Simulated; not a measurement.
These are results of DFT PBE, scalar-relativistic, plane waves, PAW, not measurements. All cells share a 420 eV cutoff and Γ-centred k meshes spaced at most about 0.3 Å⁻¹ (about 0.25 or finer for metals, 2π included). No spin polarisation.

These are static total energies at zero pressure.

Compare these two cells of Pd₃PtSe₄, each relaxed at this level.

A.

```yaml
crystal:
  lattice:
    - [3.72497, -3.72594, 0.00000]
    - [3.72497, 3.72594, 0.00000]
    - [0.00000, 0.00000, 6.47044]
  atoms:
    - { symbol: Pd, position: [0.00000, 0.50000, 0.50000] }
    - { symbol: Pd, position: [0.50000, 0.00000, 0.50000] }
    - { symbol: Pd, position: [0.50000, 0.50000, 0.00000] }
    - { symbol: Pt, position: [0.00000, 0.00000, 0.00000] }
    - { symbol: Se, position: [0.75064, 0.24936, 0.24867] }
    - { symbol: Se, position: [0.24936, 0.75064, 0.24867] }
    - { symbol: Se, position: [0.75064, 0.24936, 0.75133] }
    - { symbol: Se, position: [0.24936, 0.75064, 0.75133] }
```

B.

```yaml
crystal:
  lattice:
    - [3.72566, 0.00000, 0.00000]
    - [0.00000, 3.72691, 0.00000]
    - [0.00000, 0.00000, 12.93524]
  atoms:
    - { symbol: Pd, position: [0.50000, 0.50000, 0.75041] }
    - { symbol: Pd, position: [0.50000, 0.50000, 0.24959] }
    - { symbol: Pd, position: [0.00000, 0.00000, 0.50000] }
    - { symbol: Pt, position: [0.00000, 0.00000, 0.00000] }
    - { symbol: Se, position: [0.50000, 0.00000, 0.62488] }
    - { symbol: Se, position: [0.50000, 0.00000, 0.37512] }
    - { symbol: Se, position: [0.50000, 0.00000, 0.12391] }
    - { symbol: Se, position: [0.50000, 0.00000, 0.87609] }
```

**Question.** Which placement of the atoms is lower in energy, and by how much?

**Answer.** They are level within the accuracy (under 1 meV/atom apart). The two share one framework of sites and differ in which element sits where. A has space group Cmmm (No. 65), 22.5 Å³/atom and no gap on its mesh; B has space group Pmmm (No. 47), 22.5 Å³/atom and no gap. Counting Se atoms around Pd and Pt (those within 1.25 times the shortest such distance or 1.15 times the sum of covalent radii), A and B both have Pd 4, Pt 4. In A, Pd on a site of symmetry 2/m is surrounded by 4 Se at 2.47 Å; Pt is surrounded by 4 Se at 2.46 Å; around Se lie 1 Pt at 2.46 Å and 3 Pd at 2.47 Å; 1 more site not described. In B, Pd on a site of symmetry mm2 has 4 Se at 2.47 Å; around Pt lie 4 Se at 2.46 Å; around Se on its first site lie 4 Pd at 2.47 Å; 2 more sites not described. Both come from invented guesses. The lowest form computed isn't among them: it has space group P4_2/m (No. 84), 20.5 Å³/atom and lies 18 meV/atom below the best shown.

For metals, differences of a few meV/atom aren't resolved. These runs have no spin–orbit coupling, which can matter for Pt. Cells relaxed within their symmetry can be saddle points.
